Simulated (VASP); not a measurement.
## How smearing and precision settings change a VASP run on GaN

How sensitive are energy, pressure and forces of GaN to the smearing and precision settings? The atoms are off their equilibrium sites, so that forces can be compared too. The series runs use r2SCAN. The smearing tried: ISMEAR = 0, SIGMA = 0.01; ISMEAR = 0, SIGMA = 0.05; ISMEAR = 0, SIGMA = 0.1; ISMEAR = 0, SIGMA = 0.2; ISMEAR = 0, SIGMA = 0.5; ISMEAR = 2, SIGMA = 0.01; ISMEAR = 2, SIGMA = 0.05; ISMEAR = 2, SIGMA = 0.1; ISMEAR = 2, SIGMA = 0.2; ISMEAR = 2, SIGMA = 0.5; ISMEAR = -5. The precision settings tried: PREC = Low; PREC = Medium; PREC = Normal; PREC = Single; PREC = Accurate; LREAL = Auto; ADDGRID = .TRUE.; LASPH = .TRUE.. The atoms of the start are displaced at random from the sites of a P6_3mc cell.

Calculated with VASP 6.6.1; r2SCAN; plane waves and PAW (Ga_d, N).

The database entry behind the starting cell differs from later determinations by our own check (about 0.3 % short, ideal inner coordinate), so it need not match the best structure at ambient conditions.

## (1) Starting point

It takes space group P1 (No. 1, triclinic). The conventional cell has a = 3.180 Å, b = 3.180 Å, c = 5.166 Å, α = 90.00°, β = 90.00°, γ = 120.00°. Ga has 4 N at 1.90 to 1.97 Å nearest. Nearest to Ga lie 4 N at 1.88 to 2.00 Å. N has 4 Ga at 1.94 to 2.00 Å nearest. Nearest to N lie 4 Ga at 1.88 to 1.97 Å. Farther neighbours and most contacts between anions are not listed.

## (2) Smearing: ISMEAR = 0, SIGMA = 0.01

With a gap, smearing should do nothing until its tail reaches across the gap. r2SCAN adds the kinetic-energy density, costs more than a GGA and is run with LASPH.

File INCAR:

```
SYSTEM = GaN
PREC = Accurate
ENCUT = 520
EDIFF = 1E-06
NELM = 100
ISMEAR = 0
SIGMA = 0.01
LREAL = .FALSE.
ALGO = Normal
METAGGA = R2SCAN
LASPH = .TRUE.
NBANDS = 24
LORBIT = 11
LWAVE = .FALSE.
LCHARG = .FALSE.
KPAR = 4
ISIF = 2
```

File POSCAR:

```
GaN
1.0
    3.1800000000      0.0000000000      0.0000000000
   -1.5900000000      2.7539607840      0.0000000000
    0.0000000000      0.0000000000      5.1660000000
Ga N
2 2
Direct
    0.3445990000      0.6710750000     -0.0010530000
    0.6793250000      0.3363910000      0.5105920000
    0.3369130000      0.6758760000      0.3761860000
    0.6675310000      0.3195970000      0.8742130000
```

File KPOINTS:

```
Automatic mesh
0
Gamma
8 8 5
0 0 0
```

PAW data sets: Ga_d and N (PBE family, release 64).

Started as:

```
$ mpirun -np 4 vasp_std
```

What it wrote:

```text
[banner, memory and clock lines left out]
running    4 mpi-ranks, on    1 nodes
 distrk:  each k-point on    1 cores,    4 groups
 distr:  one band on    1 cores,    1 groups

 POSCAR found type information on POSCAR GaN
 POSCAR found :  2 types and       4 ions
|                                                                             |
|               ----> ADVICE to this user running VASP <----                  |
|                                                                             |
|     You enforced a specific xc type in the INCAR file but a different       |
|     [... a line on the potential file left out ...]
|     I HOPE YOU KNOW WHAT YOU ARE DOING!                                     |
|                                                                             |

 LDA part: xc-table for (None), standard interpolation
 POSCAR, INCAR and KPOINTS ok, starting setup
 FFT: planning ... GRIDC
 FFT: planning ... GRID_SOFT
 FFT: planning ... GRID
 WAVECAR not read
 entering main loop
       N       E                     dE             d eps       ncg     rms          rms(c)
DAV:   1     0.257785200592E+03    0.25779E+03   -0.18661E+04  8320   0.287E+03
DAV:   2    -0.197203718653E+02   -0.27751E+03   -0.26508E+03  8712   0.535E+02
DAV:   3    -0.525867060065E+02   -0.32866E+02   -0.32562E+02  9224   0.148E+02
DAV:   4    -0.535977678501E+02   -0.10111E+01   -0.10096E+01  9928   0.294E+01
DAV:   5    -0.536152516323E+02   -0.17484E-01   -0.17478E-01  9360   0.343E+00    0.102E+01
DAV:   6    -0.434991112539E+02    0.10116E+02   -0.90767E+00 13352   0.555E+01    0.311E+00
DAV:   7    -0.437210704739E+02   -0.22196E+00   -0.20755E+00  8960   0.110E+01    0.267E+00
DAV:   8    -0.437440034518E+02   -0.22933E-01   -0.11656E-01 10760   0.731E+00    0.726E-01
DAV:   9    -0.437408363046E+02    0.31671E-02   -0.46439E-02 12744   0.371E+00    0.162E-01
DAV:  10    -0.437411225681E+02   -0.28626E-03   -0.54115E-03 11960   0.859E-01    0.637E-02
DAV:  11    -0.437412639181E+02   -0.14135E-03   -0.39497E-04  8568   0.234E-01    0.215E-02
DAV:  12    -0.437412748677E+02   -0.10950E-04   -0.30692E-05  9704   0.117E-01    0.121E-02
DAV:  13    -0.437412736259E+02    0.12417E-05   -0.60297E-06  9184   0.700E-02    0.633E-03
DAV:  14    -0.437412728116E+02    0.81434E-06   -0.17640E-06  6112   0.261E-02
   1 F= -.43741273E+02 E0= -.43741273E+02  d E =-.194473E-42
```

Elapsed: 47 s, on 4 MPI ranks of Intel Xeon 6975P-C (Granite Rapids), shared host; peak memory 1.1 GiB; 3.1 min of CPU time.

Lines that name or quote the potential files are left out of all logs, and their timing lines are given in words.

Parts of OUTCAR (step 2):

```text
ion  position               nearest neighbor table
   1  0.345  0.671  0.999-   4 1.90   3 1.95   4 1.97   4 1.97
   2  0.679  0.336  0.511-   4 1.88   3 1.94   3 1.95   3 2.00
   3  0.337  0.676  0.376-   2 1.94   2 1.95   1 1.95   2 2.00
   4  0.668  0.320  0.874-   2 1.88   1 1.90   1 1.97   1 1.97

  LATTYP: Found a hexagonal cell.
 ALAT       =     3.1800000000
 C/A-ratio  =     1.6245283019

 Subroutine GETGRP returns: Found  1 space group operations
 (whereof  1 operations were pure point group operations)

The static configuration has the point symmetry C_1 .

 Found    162 irreducible k-points:

   k-points           NKPTS =    162   k-points in BZ     NKDIM =    162   number of bands    NBANDS=     24

   dimension x,y,z NGX =    24 NGY =   24 NGZ =   40
   dimension x,y,z NGXF=    48 NGYF=   48 NGZF=   80

   ENCUT  =  520.0 eV  38.22 Ry    6.18 a.u.   5.91  5.91  9.61*2*pi/ulx,y,z

   NELECT =      36.0000    total number of electrons

 k-points in reciprocal lattice and weights: Automatic mesh
   0.00000000  0.00000000  0.00000000       0.003
   0.12500000  0.00000000  0.00000000       0.006
   0.00000000  0.12500000  0.00000000       0.006
  -0.12500000  0.12500000  0.00000000       0.006
   0.25000000  0.00000000  0.00000000       0.006
   0.00000000  0.25000000  0.00000000       0.006
  -0.25000000  0.25000000  0.00000000       0.006
   0.37500000 -0.00000000  0.00000000       0.006
   0.00000000  0.37500000  0.00000000       0.006
[...]
0.25000000  0.37500000  0.40000000       0.006
  -0.37500000 -0.37500000  0.40000000       0.006

 average (electrostatic) potential at core
       1 -68.2773       2 -68.0873       3 -64.6891       4 -64.9947

 E-fermi :   5.3542

 k-point     1 :       0.0000    0.0000    0.0000
  band No.  band energies     occupation
    ...
     14       3.9110      2.00000
     15       4.1484      2.00000
     16       5.0526      2.00000
     17       5.1960      2.00000
     18       5.2608      2.00000
     19       7.5235      0.00000
     20      10.0594      0.00000
     21      15.0876      0.00000
     22      15.7527      0.00000
     23      15.7919      0.00000
    ...

 k-point     2 :       0.1250    0.0000    0.0000
  band No.  band energies     occupation
    ...
     14       2.9777      2.00000
     15       3.7156      2.00000
     16       4.0589      2.00000
     17       4.8951      2.00000
     18       5.1035      2.00000
     19       8.5783      0.00000
     20      10.9286      0.00000
     21      14.4344      0.00000
     22      15.0001      0.00000
     23      16.1074      0.00000
    ...

 k-point     3 :       0.0000    0.1250    0.0000
  band No.  band energies     occupation
    ...
     14       2.8873      2.00000
     15       3.8022      2.00000
     16       4.0507      2.00000
     17       4.8797      2.00000
     18       5.1183      2.00000
     19       8.5605      0.00000
     20      10.9363      0.00000
     21      14.5945      0.00000
     22      14.9360      0.00000
     23      16.1230      0.00000
    ...

  Total       -0.4207673      0.8921491      1.7371223      0.2755147     -0.2821573     -0.2161783
  in kB      -14.9009255     31.5943008     61.5179297      9.7569942     -9.9922331     -7.6556738
  external PRESSURE =      26.0704350 kB  Pullay stress =       0.0000000 kB

  energy-cutoff  :      520.00
  volume of cell :       45.24
      direct lattice vectors                 reciprocal lattice vectors
     3.180000000  0.000000000  0.000000000     0.314465409  0.181556688  0.000000000
    -1.590000000  2.753960784  0.000000000     0.000000000  0.363113377  0.000000000
     0.000000000  0.000000000  5.166000000     0.000000000  0.000000000  0.193573364

 POSITION                                       TOTAL-FORCE (eV/Angst)
 -----------------------------------------------------------------------------------
      0.02882      1.84811      5.16056        -0.072338     -0.656165      0.537433
      1.62539      0.92641      2.63772        -0.405596      0.127689     -1.515916
     -0.00326      1.86134      1.94338         0.447551     -0.221816      0.233475
      1.61459      0.88016      4.51618         0.030384      0.750292      0.745007
 -----------------------------------------------------------------------------------
    total drift:                                0.002675     -0.004938      0.006554

  FREE ENERGIE OF THE ION-ELECTRON SYSTEM (eV)
  ---------------------------------------------------
  free  energy   TOTEN  =       -43.7412728116 eV

  energy  without entropy=      -43.7412728116  energy(sigma->0) =      -43.74127281

 total charge
# of ion       s       p       d       tot
------------------------------------------
    1        0.754   0.882  10.195  11.831
    2        0.761   0.901  10.203  11.864
    3        1.231   2.538   0.000   3.770
    4        1.232   2.570   0.000   3.803
--------------------------------------------------
tot          3.979   6.891  20.398  31.268

[... 3 further parts left out ...]
```

The gap is read on the k-mesh alone, so it is an upper bound where the band edges lie off the mesh. Spin-orbit coupling is off here; it would split degenerate levels. The PAW data sets were made with PBE, which is usual practice but a small mismatch for other functionals.

Numbers from this step:

```
SCF cycles                     : 14
electrons                      : 36
bands                          : 24
irreducible k-points           : 162
symmetry operations            : 1
free energy (TOTEN)            : -43.74 eV
Fermi energy                   : 5.354 eV
pressure                       : 2.607 GPa
metallic                       : no
valence top at k               : 0, 0, 0
conduction bottom at k         : 0, 0, 0
least direct gap at k          : 0, 0, 0
gap on the k-mesh              : 2.263 eV
least direct gap on the k-mesh : 2.263 eV
```

The series starts at -10.9353 eV an atom and 2.61 GPa, after 14 cycles in 47 s. The entropy term T·S comes to 0.00 meV an atom in size.

## (3) Smearing: ISMEAR = 0, SIGMA = 0.05

Edit INCAR of step 2 so:

```diff
@@ -6,3 +6,3 @@
 ISMEAR = 0
-SIGMA = 0.01
+SIGMA = 0.05
 LREAL = .FALSE.
```

POSCAR is that of step 2.

KPOINTS is that of step 2.

Started as:

```
$ mpirun -np 4 vasp_std
```

What it wrote:

```text
[banner, memory and clock lines left out]
running    4 mpi-ranks, on    1 nodes
[...]
[... a notice as in an earlier step ...]

 LDA part: xc-table for (None), standard interpolation
 POSCAR, INCAR and KPOINTS ok, starting setup
[...]
entering main loop
       N       E                     dE             d eps       ncg     rms          rms(c)
DAV:   1     0.257784804121E+03    0.25778E+03   -0.18661E+04  8320   0.287E+03
DAV:   2    -0.197205129159E+02   -0.27751E+03   -0.26508E+03  8712   0.535E+02
[... 7 cycles as in an earlier step ...]
DAV:  10    -0.437411225682E+02   -0.28626E-03   -0.54115E-03 11960   0.859E-01    0.637E-02
[... 2 cycles as in an earlier step ...]
DAV:  13    -0.437412736259E+02    0.12418E-05   -0.60297E-06  9184   0.700E-02    0.633E-03
DAV:  14    -0.437412728116E+02    0.81426E-06   -0.17640E-06  6112   0.261E-02
   1 F= -.43741273E+02 E0= -.43741273E+02  d E =-.104255E-18
```

Elapsed: 47 s, on 4 MPI ranks; peak memory 1.1 GiB; 3 min of CPU time.

From OUTCAR (step 3):

```text
  Total       -0.4207673      0.8921491      1.7371223      0.2755147     -0.2821573     -0.2161783
  in kB      -14.9009258     31.5943012     61.5179301      9.7569944     -9.9922336     -7.6556739
  external PRESSURE =      26.0704352 kB  Pullay stress =       0.0000000 kB

[... 5 parts as in an earlier step ...]

[... 1 further part left out ...]
[key lines of the parts left out:]
E-fermi :   5.5539
```

Against the run before the energy at zero width stays within 0.01 meV an atom and the pressure within 0.01 GPa, after 14 cycles in 47 s. The entropy term T·S comes to 0.00 meV an atom in size.

## (4) Smearing: ISMEAR = 0, SIGMA = 0.1

Edit INCAR of step 3 so:

```diff
@@ -6,3 +6,3 @@
 ISMEAR = 0
-SIGMA = 0.05
+SIGMA = 0.1
 LREAL = .FALSE.
```

POSCAR is that of step 3.

KPOINTS is that of step 3.

Started as:

```
$ mpirun -np 4 vasp_std
```

What it wrote:

```text
[... set-up lines as in an earlier step ...]
 entering main loop
       N       E                     dE             d eps       ncg     rms          rms(c)
DAV:   1     0.257783718715E+03    0.25778E+03   -0.18661E+04  8320   0.287E+03
DAV:   2    -0.197206969251E+02   -0.27750E+03   -0.26509E+03  8712   0.535E+02
DAV:   3    -0.525867060065E+02   -0.32866E+02   -0.32563E+02  9224   0.148E+02
[... 2 cycles as in an earlier step ...]
DAV:   6    -0.434991112542E+02    0.10116E+02   -0.90767E+00 13352   0.555E+01    0.311E+00
DAV:   7    -0.437210704738E+02   -0.22196E+00   -0.20755E+00  8960   0.110E+01    0.267E+00
[... 3 cycles as in an earlier step ...]
DAV:  11    -0.437412639185E+02   -0.14135E-03   -0.39497E-04  8568   0.234E-01    0.215E-02
DAV:  12    -0.437412748680E+02   -0.10950E-04   -0.30692E-05  9704   0.117E-01    0.121E-02
DAV:  13    -0.437412736263E+02    0.12417E-05   -0.60297E-06  9184   0.700E-02    0.633E-03
DAV:  14    -0.437412728120E+02    0.81434E-06   -0.17640E-06  6112   0.261E-02
   1 F= -.43741273E+02 E0= -.43741273E+02  d E =-.269084E-10
```

It took 47 s on 4 MPI ranks; peak memory 1.1 GiB.

OUTCAR, selected parts (step 4):

```text
  Total       -0.4207673      0.8921491      1.7371223      0.2755147     -0.2821573     -0.2161782
  in kB      -14.9009276     31.5943011     61.5179288      9.7569933     -9.9922330     -7.6556716
  external PRESSURE =      26.0704341 kB  Pullay stress =       0.0000000 kB

  FREE ENERGIE OF THE ION-ELECTRON SYSTEM (eV)
  ---------------------------------------------------
  free  energy   TOTEN  =       -43.7412728120 eV

  energy  without entropy=      -43.7412728119  energy(sigma->0) =      -43.74127281

[... 3 parts as in an earlier step ...]

[... 1 further part left out ...]
[key lines of the parts left out:]
E-fermi :   5.6570
```

Against the run before the energy at zero width stays within 0.01 meV an atom and the pressure within 0.01 GPa, after 14 cycles in 47 s. The entropy term T·S comes to 0.00 meV an atom in size.

## (5) Smearing: ISMEAR = 0, SIGMA = 0.2

Edit INCAR of step 4 so:

```diff
@@ -6,3 +6,3 @@
 ISMEAR = 0
-SIGMA = 0.1
+SIGMA = 0.2
 LREAL = .FALSE.
```

POSCAR is that of step 4.

KPOINTS is that of step 4.

Started as:

```
$ mpirun -np 4 vasp_std
```

What it wrote:

```text
[... set-up lines as in an earlier step ...]
 entering main loop
       N       E                     dE             d eps       ncg     rms          rms(c)
DAV:   1     0.257778971700E+03    0.25778E+03   -0.18661E+04  8320   0.287E+03
DAV:   2    -0.197212110148E+02   -0.27750E+03   -0.26508E+03  8712   0.536E+02
DAV:   3    -0.525867060065E+02   -0.32865E+02   -0.32565E+02  9224   0.148E+02
[... 2 cycles as in an earlier step ...]
DAV:   6    -0.434991112540E+02    0.10116E+02   -0.90767E+00 13352   0.555E+01    0.311E+00
DAV:   7    -0.437210704741E+02   -0.22196E+00   -0.20755E+00  8960   0.110E+01    0.267E+00
DAV:   8    -0.437440034521E+02   -0.22933E-01   -0.11656E-01 10760   0.731E+00    0.726E-01
DAV:   9    -0.437408363047E+02    0.31671E-02   -0.46439E-02 12744   0.371E+00    0.162E-01
[... 1 cycle as in an earlier step ...]
DAV:  11    -0.437412639182E+02   -0.14135E-03   -0.39497E-04  8568   0.234E-01    0.215E-02
[... 1 cycle as in an earlier step ...]
DAV:  13    -0.437412736260E+02    0.12417E-05   -0.60297E-06  9184   0.700E-02    0.633E-03
DAV:  14    -0.437412728117E+02    0.81430E-06   -0.17640E-06  6112   0.261E-02
   1 F= -.43741273E+02 E0= -.43741273E+02  d E =-.105382E-10
```

It took 50 s on 4 MPI ranks; peak memory 1 GiB; 3.3 min of CPU time.

OUTCAR, selected parts (step 5):

```text
  Total       -0.4207673      0.8921491      1.7371223      0.2755146     -0.2821573     -0.2161783
  in kB      -14.9009262     31.5943017     61.5179300      9.7569932     -9.9922329     -7.6556733
  external PRESSURE =      26.0704352 kB  Pullay stress =       0.0000000 kB

  FREE ENERGIE OF THE ION-ELECTRON SYSTEM (eV)
  ---------------------------------------------------
  free  energy   TOTEN  =       -43.7412728117 eV

  energy  without entropy=      -43.7412728117  energy(sigma->0) =      -43.74127281

[... 3 parts as in an earlier step ...]

[... 1 further part left out ...]
[key lines of the parts left out:]
E-fermi :   6.0956
```

Against the run before the energy at zero width stays within 0.01 meV an atom and the pressure within 0.01 GPa, after 14 cycles in 50 s. The entropy term T·S comes to 0.00 meV an atom in size.

## (6) Smearing: ISMEAR = 0, SIGMA = 0.5

Edit INCAR of step 5 so:

```diff
@@ -6,3 +6,3 @@
 ISMEAR = 0
-SIGMA = 0.2
+SIGMA = 0.5
 LREAL = .FALSE.
```

POSCAR is that of step 5.

KPOINTS is that of step 5.

Started as:

```
$ mpirun -np 4 vasp_std
```

What it wrote:

```text
[... set-up lines as in an earlier step ...]
 entering main loop
       N       E                     dE             d eps       ncg     rms          rms(c)
DAV:   1     0.257746484000E+03    0.25775E+03   -0.18661E+04  8320   0.287E+03
DAV:   2    -0.197234847324E+02   -0.27747E+03   -0.26506E+03  8712   0.536E+02
DAV:   3    -0.525867060115E+02   -0.32863E+02   -0.32567E+02  9224   0.148E+02
DAV:   4    -0.535977678537E+02   -0.10111E+01   -0.10096E+01  9928   0.294E+01
[...]
DAV:  12    -0.437412764608E+02   -0.10947E-04   -0.30696E-05  9704   0.117E-01    0.121E-02
DAV:  13    -0.437412752231E+02    0.12377E-05   -0.60339E-06  9184   0.701E-02    0.633E-03
DAV:  14    -0.437412744094E+02    0.81375E-06   -0.17655E-06  6120   0.261E-02
   1 F= -.43741274E+02 E0= -.43741263E+02  d E =-.222854E-04
```

Elapsed: 49 s, on 4 MPI ranks; peak memory 1.1 GiB; 3.2 min of CPU time.

OUTCAR, selected parts (step 6):

```text
  Total       -0.4207189      0.8922055      1.7372114      0.2755201     -0.2821589     -0.2161777
  in kB      -14.8992144     31.5962980     61.5210826      9.7571880     -9.9922921     -7.6556516
  external PRESSURE =      26.0727221 kB  Pullay stress =       0.0000000 kB

 POSITION                                       TOTAL-FORCE (eV/Angst)
 -----------------------------------------------------------------------------------
      0.02882      1.84811      5.16056        -0.072338     -0.656165      0.537424
      1.62539      0.92641      2.63772        -0.405593      0.127688     -1.515897
     -0.00326      1.86134      1.94338         0.447548     -0.221815      0.233469
      1.61459      0.88016      4.51618         0.030383      0.750292      0.745004
 -----------------------------------------------------------------------------------
    total drift:                                0.002675     -0.004939      0.006555

  FREE ENERGIE OF THE ION-ELECTRON SYSTEM (eV)
  ---------------------------------------------------
  free  energy   TOTEN  =       -43.7412744094 eV

  energy  without entropy=      -43.7412521240  energy(sigma->0) =      -43.74126327

[... 2 parts as in an earlier step ...]

[... 1 further part left out ...]
[key lines of the parts left out:]
E-fermi :   6.4658
```

Against the run before the energy at zero width stays within 0.01 meV an atom and the pressure within 0.01 GPa, after 14 cycles in 49 s. The entropy term T·S comes to 0.01 meV an atom in size.

## (7) Smearing: ISMEAR = 2, SIGMA = 0.01

Edit INCAR of step 6 so:

```diff
@@ -5,4 +5,4 @@
 NELM = 100
-ISMEAR = 0
-SIGMA = 0.5
+ISMEAR = 2
+SIGMA = 0.01
 LREAL = .FALSE.
```

POSCAR is that of step 6.

KPOINTS is that of step 6.

Started as:

```
$ mpirun -np 4 vasp_std
```

What it wrote:

```text
[... set-up lines as in an earlier step ...]
 entering main loop
       N       E                     dE             d eps       ncg     rms          rms(c)
DAV:   1     0.257785234716E+03    0.25779E+03   -0.18661E+04  8320   0.287E+03
DAV:   2    -0.197203498264E+02   -0.27751E+03   -0.26508E+03  8712   0.535E+02
[... 11 cycles as in an earlier step ...]
DAV:  14    -0.437412728116E+02    0.81430E-06   -0.17640E-06  6112   0.261E-02
   1 F= -.43741273E+02 E0= -.43741273E+02  d E =-.717348E-39
```

Wall time 56 s (4 MPI ranks); peak memory 1 GiB; 3.7 min of CPU time.

From OUTCAR (step 7):

```text
  Total       -0.4207673      0.8921491      1.7371223      0.2755147     -0.2821573     -0.2161783
  in kB      -14.9009256     31.5943001     61.5179298      9.7569940     -9.9922338     -7.6556737
  external PRESSURE =      26.0704348 kB  Pullay stress =       0.0000000 kB

[... 5 parts as in an earlier step ...]

[... 1 further part left out ...]
[key lines of the parts left out:]
E-fermi :   5.3542
```

Methfessel-Paxton smearing is not meant for a cell with a gap.

Against the first of the series the energy at zero width stays within 0.01 meV an atom and the pressure within 0.01 GPa, after 14 cycles in 56 s. The entropy term T·S comes to 0.00 meV an atom in size.

(Continued in part 2 of 3.)

[Lines on the potential files, build, host, timing and source positions are cut from VASP's logs without a mark.]

[Logs are printed without paths, hosts, clocks, repeated set-up lines and the standing remarks that a program may print on its own settings, such as how far it seeks lower states.]

[Hosts, paths, dates, database ids (printed as entryN), source tags and the programs' standing remarks are cut or masked in the printed files.]

[A measured line is paired with the nearest computed mode of its activity, which favours agreement.]

[In band tables of VASP the shares of atoms and orbitals are scaled to a sum of 1 inside the atoms' spheres.]
